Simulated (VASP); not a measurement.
A run of VASP 6.6.1 is set up as follows.

File POSCAR:

```
EuO
1.0
    0.0000000000      2.5238312290      2.5238312290
    2.5238312290      0.0000000000      2.5238312290
    2.5238312290      2.5238312290      0.0000000000
Eu O
1 1
Direct
    0.0000000000      0.0000000000      0.0000000000
    0.5000000000      0.5000000000      0.5000000000
```

INCAR.step1

```
SYSTEM = EuO
  PREC = Accurate
  ENCUT = 800
  ISMEAR = 0
  SIGMA = 0.05
  LREAL = .False.
  LASPH = .True.
  NELM = 200
  ISPIN = 2
  MAGMOM = 7.32 0
  LMAXMIX = 6
  NBANDS = 22
  GGA = PE
  ALGO = Normal
  EDIFF = 1E-5
  LWAVE = .True.
  LCHARG = .False.
  GGA_COMPAT = .False.
```

The input INCAR.step2:

```
SYSTEM = EuO
  PREC = Accurate
  ENCUT = 800
  EDIFF = 1E-6
  ISMEAR = 0
  SIGMA = 0.05
  LREAL = .False.
  LASPH = .True.
  NELM = 200
  ALGO = Normal
  ISIF = 2
  LWAVE = .False.
  LCHARG = .False.
  ISPIN = 2
  MAGMOM = 7.32 0
  LORBIT = 11
  LMAXMIX = 6
  METAGGA = R2SCAN
  LMIXTAU = .True.
  NBANDS = 22
  ISTART = 1
  GGA_COMPAT = .False.
```

The input KPOINTS:

```
Automatic mesh
0
Gamma
  12 12 12
  0 0 0
```

Potentials or basis: VASP PAW PBE potentials, release 64 (Eu, O).

The run is started by

```console
$ cat potpaw_PBE.64/Eu/POTCAR potpaw_PBE.64/O/POTCAR > POTCAR
$ cp INCAR.step1 INCAR
$ mpirun -np 1 vasp_std > vasp.out
$ cp INCAR.step2 INCAR
$ mpirun -np 1 vasp_std > vasp.out
```

Q: What does it give for the net moment?

A: 6.97 μB per cell.

Q: Estimate the site moments.

A: Eu +6.53; O -0.11 μB.

Q: What does it give for the band gap on the k mesh?

A: Zero (filled and empty bands overlap).

Caveat: spin-orbit coupling is left out, which moves the levels of the heavy elements; a cell with one magnetic atom can't hold antiferromagnetic order, which such compounds often take; semilocal functionals describe open f shells poorly, which spoils levels, moments and volumes. The state reached can hang on the start; a lower one may exist.

**Experimental background.**

A printed reference work, monograph reports, for a bulk crystal of EuO at 300 K: band gap 1.115 eV (optical).

A measured gap of EuO is 1.115 eV (optical; 300 K; a printed reference work, monograph); the calculated 0.00 eV misses it by -1.11 eV. So large a miss can be the level of theory's own, or it may mean another phase, state or a wrong row. Spin-orbit coupling on Eu is left out. The value is that of r2SCAN on a finite k mesh, which can miss the band edges, without temperature or zero-point motion. The run's magnetic order (collinear spin, ferromagnetic start) needn't be the measured crystal's.

Cost: the r2SCAN single point behind this (2 atoms in its input) took 23 min of wall time on one MPI rank of virtual AMD Turin. The host was shared, so the time is rough.
